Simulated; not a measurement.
## Levels of theory for LaScN2 (ordering on wurtzite)

All numbers come from an electronic-structure code. These are computed values for a non-magnetic cell that may be hypothetical; none is a measurement.

The cell is LaScN2, ordered on the wurtzite lattice (C2/m) with 8 atoms a cell (no longer in that coordination); cell and atoms were relaxed with r2SCAN. It is monoclinic, C2/m (No. 12); conventional cell a = 12.552 Å, b = 3.897 Å, c = 6.968 Å, β = 123.6°, 17.74 Å³ an atom. Sc is surrounded by 4 N at 2.07–2.20 Å; N is surrounded by 3 Sc at 2.16–2.20 Å and 2 La at 2.64–2.66 Å; N is surrounded by 1 Sc at 2.07 Å and 3 La at 2.34–2.57 Å; La is surrounded by 5 N at 2.34–2.66 Å.

Band edges at fixed r2SCAN geometry:

| level | k mesh | gap (eV) | kind | edges | least direct gap (eV) | rough cost |
| --- | --- | --- | --- | --- | --- | --- |
| PBE | 8×8×4 | 1.26 | indirect | D → C₂–Y₂ (0.20) | 1.61 | 40 core-seconds |
| PBE+SOC | 8×8×4 | 1.25 | indirect | (0.240, -0.245, -1/2) → (1/3, -0.339, 0) | 1.60 | 5 core-minutes |
| r2SCAN | 8×8×4 | 1.54 | indirect | (0.240, -0.245, -1/2) → (1/3, -0.339, 0) | 1.92 | 80 core-seconds |
| HSE06 | 4×4×4 | 2.15 | indirect | (0.240, -0.245, -1/2) → (1/3, -0.339, 0) | 2.57 | 13 core-minutes |
| PBE0 | 4×4×4 | 2.85 | indirect | (0.240, -0.245, -1/2) → (1/3, -0.339, 0) | 3.26 | 13 core-minutes |

PBE, PBE+SOC: smearing of 0.02 eV; the others have fixed occupations.
Wave cutoffs: 420 eV, 500 eV (r2SCAN).
Points off the special ones are mesh points or PBE's searched band edges, reused at the other levels.
Costs come from shared machines and give only the order; PBE's includes the band path. The runs had 4 threads of Arm Neoverse V2, on a shared host.

With HSE06 the valence top lies at k = (0.240, -0.245, -1/2) and the conduction bottom at k = (1/3, -0.339, 0), 2.15 eV higher; the smallest vertical gap, at C₂–Y₂ (0.20 of the way from C₂), is 2.57 eV. Spin-orbit coupling changes the PBE gap by -0.01 eV, to 1.25 eV.

r2SCAN covers 31 % of the step from PBE to HSE06, while HSE06 needs about 10 times r2SCAN's rough cost (on a coarser mesh). Spin-orbit coupling moves the least or the direct gap by up to 0.01 eV, so it can be left out where a tenth of an eV counts. Among these functionals the gap stays indirect.

Only the levels marked +SOC include spin-orbit coupling.

Coordinates of k points refer to the reciprocal vectors of the primitive cell of the runs.

The meshes of the hybrids are coarse, so their gaps aren't converged to the digits shown.
